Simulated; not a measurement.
Method: DFT PBE, scalar-relativistic, plane waves, PAW. All cells share a 420 eV cutoff and Γ-centred k meshes spaced about 0.3 Å⁻¹ or finer (0.25 for metals, 2π included). No spin polarisation.

Relaxed forms of MgCd₃Se₃:

Cell 1.

```
Mg Cd Se
1.0
     4.15110    0.00000    0.00000
     0.00000    4.15769    0.00000
     0.00000    0.00000   11.38292
Mg Cd Se
1 3 3
Direct
  0.50000 0.50000 0.28628
  0.00000 0.00000 0.56644
  0.00000 0.00000 0.99695
  0.50000 0.50000 0.86568
  0.00000 0.50000 0.42039
  0.50000 0.00000 0.15158
  0.50000 0.00000 0.71266
```

Cell 2.

```
Mg Cd Se
1.0
     4.12550    0.00000    0.00000
    -2.06275    3.57279    0.00000
     0.00000    0.00000   12.87099
Mg Cd Se
1 3 3
Direct
  0.00000 0.00000 0.02717
  0.00000 0.00000 0.77258
  0.33333 0.66667 0.31265
  0.00000 0.00000 0.56117
  0.66667 0.33333 0.88224
  0.66667 0.33333 0.41912
  0.33333 0.66667 0.11306
```

Task: How do gap and energy differ between these forms?

Result: Gaps on the mesh: 0.40 eV for cell 2, none for cell 1. Lowest in energy is cell 2; cell 1 lies 49 meV/atom higher. The lowest form also has the widest gap. Counting Se atoms around Cd and Mg (those within 1.25 times the shortest such distance or 1.15 times the sum of covalent radii, 1.27 where that leaves under three; a plus sign parts nearer from farther groups; a slash parts the counts of unlike sites): cell 1 (Pmm2, 28.1 Å³/atom) has Mg 4, Cd 2/4; cell 2 (P3m1, 27.1 Å³/atom) has Mg 3+3, Cd 3/4.

Gaps are read on each cell's k mesh and can be smaller between its points; Kohn–Sham gaps at this level usually fall short of measured ones, and a small gap can close altogether. The zero gap of Pmm2 may come from the functional, which often closes small gaps, or the cell may be a true semimetal. With atoms moved at random, cell 2 came back. Cell 1 had no clear such test and can be a saddle point. Some structure types and database cells were kept out of the candidates from the start, so a known form may be missing.

Cost: of two of the runs behind this (PBE cell relaxation; inputs of 7 atoms), the shorter took 5.9 min of wall time and the longer 6.7 min, on one thread of Intel Xeon Platinum 8259CL (Skylake/Cascade Lake). Launch command: `dft run input.yaml --threads 1 --pin off --max-ram 2560MiB --backend cpu --events-out ev --progress --plain --runs-dir out`. The hosts were shared with other jobs. The program was a development build.
